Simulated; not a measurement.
Relaxing CdTe3

Method: DFT PBE, scalar-relativistic, plane waves, PAW. Cutoff 420 eV, Γ-centred k mesh, Gaussian smearing, no spin polarisation in the final step.

The start puts CdTe3 on the AlF3 structure type (R-3c, No. 167), with Cd in place of Al, Te in place of F, at a guessed volume.

```
CELL_PARAMETERS angstrom
3.58204 2.06809 6.02816
-3.58204 2.06809 6.02816
0.00000 -4.13618 6.02816
ATOMIC_POSITIONS crystal
Cd 0.50000 0.50000 0.50000
Cd 0.00000 0.00000 0.00000
Te 0.17750 0.32250 0.75000
Te 0.75000 0.17750 0.32250
Te 0.32250 0.75000 0.17750
Te 0.82250 0.67750 0.25000
Te 0.25000 0.82250 0.67750
Te 0.67750 0.25000 0.82250
```

Cell and atoms relax at zero pressure; the relaxation can't lower the symmetry of the start. After a coarse first stage the cell is made exact in the group found at 0.06 Å.

Formation energies are uncorrected and refer to the elements' standard structures at the same level.

Describe the relaxed structure.

It keeps R-3c (No. 167), but not the shape of the type it started on. Conventional cell: a = 7.531 Å, c = 14.697 Å. Around Cd lie 6 Te at 2.98 Å; around Te lie 2 Cd at 2.98 Å, 2 Te at 3.31 Å and 6 Te at 3.66–3.69 Å.

```
Cd Te
1.0
     3.76547    2.17399    4.89893
    -3.76547    2.17399    4.89893
     0.00000   -4.34799    4.89893
Cd Te
2 6
Direct
  0.50000 0.50000 0.50000
  0.00000 0.00000 0.00000
  0.03255 0.46745 0.75000
  0.75000 0.03255 0.46745
  0.46745 0.75000 0.03255
  0.96745 0.53255 0.25000
  0.25000 0.96745 0.53255
  0.53255 0.25000 0.96745
```

What are its volume, energy, density and gap?

The volume per atom is 30.08 Å³. The density is 6.84 g/cm³ and the energy over the elements is 0.10 eV/atom. The gap on the 6×6×6 mesh is 0 eV (a metal).

The final run used a 6×6×6 mesh on its 8-atom cell and 0.10 eV smearing. The k mesh leaves about 4 meV/atom of noise in metals. Spin–orbit coupling is left out. A structure relaxed within its symmetry needn't be a true minimum.

Cost: 3 runs of about 2.5 core-minutes in all, on Intel Xeon 6975P-C (Granite Rapids) (shared hosts).